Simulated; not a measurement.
## ZrGa2S2: competing structures

These are results of DFT PBE, scalar-relativistic, plane waves, PAW, not measurements. Settings: cutoff 420 eV, Γ-centred meshes spaced at most about 0.3 Å⁻¹, and about 0.25 Å⁻¹ or finer for metals (2π included), Gaussian smearing. Spin is collinear in cells that carry moments; the others ran without spin or lost their moments.

Formation energies are uncorrected and refer to the elements' standard structures at the same level.

All energies are static (0 K, no zero-point motion). Larger cells and other orderings weren't all tried, so the list isn't exhaustive. The reference form of S is held partly by dispersion forces, which this level lacks. The magnetic state reached may not be the lowest.

Invented guesses were relaxed alike, and ends that match in structure, energy and magnetic state were merged. ΔE counts from the first row. Coordination counts S atoms around Ga and Zr (those within 1.25 times the shortest such distance or 1.15 times the sum of covalent radii; the shortest distance is added where it is long for a bond). The ends were matched against large subsets of the Crystallography Open Database and the Materials Project, so a missing match doesn't prove that a structure is unreported.

```csv
#,reached from,type and space group,atoms,Å³/atom,coordination,ΔE (meV/atom),gap on mesh (eV),moments,in databases
1,random cell,P4mm (No. 99),5,22.5,"Zr 4, Ga 1",0,0.00,none,no match
2,Sr2ZnAs2 type (P-6m2),P-6m2 (No. 187),5,20.0,"Zr 5, Ga 6 from 3.0 Å",70,0.00,none,no match
3,random cell,P6/mmm (No. 191),5,19.7,"Zr 6, Ga 2",173,0.00,none,no match
4,random cell,P4/mmm (No. 123),5,28.0,"Zr 4, Ga 4 from 2.9 Å",264,0.00,"parallel, 0.6 μB",no match
5,DyNi2Ge2 type (I4/mmm),I4/mmm (No. 139),5,19.2,"Zr 8, Ga 4",343,0.00,"parallel, 0.3 μB",no match
6,random cell,P6/mmm (No. 191),5,26.4,"Zr 2, Ga 6 from 3.0 Å",604,0.00,none,no match
```

The lowest: Space group P4mm (No. 99), tetragonal, a = 4.555 Å, c = 5.429 Å. Around Zr lie 4 S at 2.52 Å and 4 Ga at 3.03 Å; around Ga lie 1 S at 2.35 Å and 2 Zr at 3.03 Å; S is surrounded by 1 Ga at 2.35 Å and 2 Zr at 2.52 Å. Its energy over the elements is −0.55 eV/atom. Whether it is stable depends on the other phases of the system, which aren't compared here. An observed structure of this formula, if there is one, may be missing.

```xyz
5
Lattice="4.5546 0.0000 0.0000 0.0000 4.5546 0.0000 0.0000 0.0000 5.4291" Properties=species:S:1:pos:R:3 pbc="T T T"
Zr    2.2773    2.2773    2.9845
Ga    2.2773    0.0000    4.9835
Ga    0.0000    2.2773    4.9835
S     2.2773    0.0000    1.9056
S     0.0000    2.2773    1.9056
```

The second: Space group P-6m2 (No. 187), hexagonal, a = 4.680 Å, c = 5.280 Å. Around Zr lie 5 S at 2.64–2.70 Å and 6 Ga at 3.05 Å; Ga is surrounded by 1 Ga at 2.43 Å, 1 Ga at 2.85 Å, 6 S at 2.96–3.05 Å and 3 Zr at 3.05 Å; around S on its first site lie 2 Zr at 2.64 Å and 6 Ga at 2.96 Å; S on its second site is surrounded by 3 Zr at 2.70 Å and 6 Ga at 3.05 Å. Counting S atoms around Ga and Zr, the first has Zr 4, Ga 1 and the second has Zr 5, Ga 6 from 3.0 Å. Cells relaxed within their symmetry can be saddle points.

```cif
data_structure
_symmetry_space_group_name_H-M 'P-6m2'
_symmetry_Int_Tables_number 187
_cell_length_a 4.6795
_cell_length_b 4.6795
_cell_length_c 5.2804
_cell_angle_alpha 90.000
_cell_angle_beta 90.000
_cell_angle_gamma 120.000
_cell_volume 100.14
loop_
_atom_site_label
_atom_site_type_symbol
_atom_site_symmetry_multiplicity
_atom_site_Wyckoff_symbol
_atom_site_fract_x
_atom_site_fract_y
_atom_site_fract_z
_atom_site_occupancy
Zr1 Zr 1 e 0.66667 0.33333 0.00000 1
Ga1 Ga 2 g 0.00000 0.00000 0.72995 1
S1 S 1 f 0.66667 0.33333 0.50000 1
S2 S 1 c 0.33333 0.66667 0.00000 1
```

Some candidate types were left out of the draw beforehand, so a known form may be missing.
